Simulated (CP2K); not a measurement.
Crystal: ZrO2.

```
Zr O
1.0
     4.24377    0.00000    0.00000
    -2.81187    3.17852    0.00000
     0.00000    0.00000    5.43445
Zr O
2 4
Direct
  0.62181 0.37819 0.75000
  0.37819 0.62181 0.25000
  0.00000 0.00000 0.00000
  0.00000 0.00000 0.50000
  0.30686 0.69314 0.75000
  0.69314 0.30686 0.25000
```

The cell was built by a generator and needn't be a form met in nature.

Base run:

```yaml
Program: CP2K 2026.2
Functional: PBE
Potentials_or_basis: POTENTIAL_UZH Zr GTH-PBE-q12, O GTH-PBE-q6; ccGRB-D basis
Density_cutoff: 9524 eV
k_mesh: 8 × 8 × 5
Occupations: fermi-dirac, width 0.05 eV
Spin: no spin polarisation
```

Its results: band gap on the k mesh 0.83 eV, direct; pressure -29.3 GPa; largest force 0.924 eV/Å.

Problem. The run is repeated on the same cell with these changes: potentials or basis from POTENTIAL_UZH Zr GTH-PBE-q12, O GTH-PBE-q6; ccGRB-D basis to POTENTIAL_UZH Zr GTH-PBE-q12, O GTH-PBE-q6; DZVP-MOLOPT-PBE-GTH basis; basis sets from Zr ccGRB-D-q12, O ccGRB-D-q6 to Zr DZVP-MOLOPT-PBE-GTH-q12, O DZVP-MOLOPT-PBE-GTH-q6. What comes out?

Solution. Band gap on the k mesh 0.76 eV, direct; pressure -29.0 GPa; largest force 0.955 eV/Å.

Caveats: the pressure on the cell as given is tens of GPa; an odd mesh through Γ misses points on the zone boundary, where band edges often lie; the basis of atomic orbitals isn't converged, which shifts pressures, moduli and gaps.

Of two timed runs behind this (PBE single point; inputs of 6 atoms), the shorter needed 41 s of wall time and the longer 2 min, on one thread of AMD EPYC 9R45 (Zen 5). Launch command: `OMP_NUM_THREADS=1 cp2k.psmp -i zro2_scf.inp -o zro2_scf.out`. The hosts were shared with other jobs.
